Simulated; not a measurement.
These are results of DFT PBE, scalar-relativistic, plane waves, PAW, and for the lanthanide a 4f-in-core norm-conserving potential, not measurements. Settings: cutoff 690 eV, Γ-centred meshes spaced at most about 0.3 Å⁻¹, and about 0.25 Å⁻¹ or finer for metals (2π included), Gaussian smearing. No spin polarisation.

Each guess is relaxed in cell and atoms at zero pressure, on a coarse mesh first where it starts far from rest and then on a converged one. The steps can't lower the symmetry of the start, but it can rise. Energies are static (0 K, no zero-point motion).

This guess for HoAs isn't its lowest structure:

```cif
data_structure
_symmetry_space_group_name_H-M 'P 1'
_symmetry_Int_Tables_number 1
_cell_length_a 3.5704
_cell_length_b 3.5704
_cell_length_c 3.7911
_cell_angle_alpha 90.000
_cell_angle_beta 90.000
_cell_angle_gamma 90.000
_cell_volume 48.33
loop_
_atom_site_label
_atom_site_type_symbol
_atom_site_fract_x
_atom_site_fract_y
_atom_site_fract_z
_atom_site_occupancy
Ho1 Ho 0.50000 0.50000 0.50000 1
As1 As 0.00000 0.00000 0.00000 1
```

Q: Where does the relaxation end?

A: P4/mmm at 24.2 Å³/atom → P4/mmm (tetragonally distorted caesium chloride type) at 22.0 Å³/atom. Conventional cell: a = 3.691 Å, c = 3.228 Å. Around Ho lie 8 As at 3.07 Å, 2 Ho at 3.23 Å and 4 Ho at 3.69 Å; As is surrounded by 8 Ho at 3.07 Å, 2 As at 3.23 Å and 4 As at 3.69 Å.

```xyz
2
Lattice="3.6911 0.0000 0.0000 0.0000 3.6911 0.0000 0.0000 0.0000 3.2276" Properties=species:S:1:pos:R:3 pbc="T T T"
Ho    1.8455    1.8455    1.6138
As    0.0000    0.0000    0.0000
```

Q: Compare it with the lowest HoAs structure at this level.

A: It lies 0.50 eV/atom above the lowest of the 7 forms computed, a structure that the Crystallography Open Database (COD) lists, of the rock salt type. Space group Fm-3m (No. 225), cubic, a = 5.787 Å. Ho is surrounded by 6 As at 2.89 Å; As has 6 Ho at 2.89 Å. That form has 24.2 Å³/atom and no gap on its mesh, nor has the guess's end. Counting As atoms around Ho (those within 1.25 times the shortest such distance or 1.15 times the sum of covalent radii, 1.27 where that leaves under three), the guess's end has Ho 8 and the lowest form has Ho 6.

Some types were kept out of the candidates beforehand, so the set may lack a known form.

The lanthanide is trivalent by construction, without f bands, f moments or other valences.
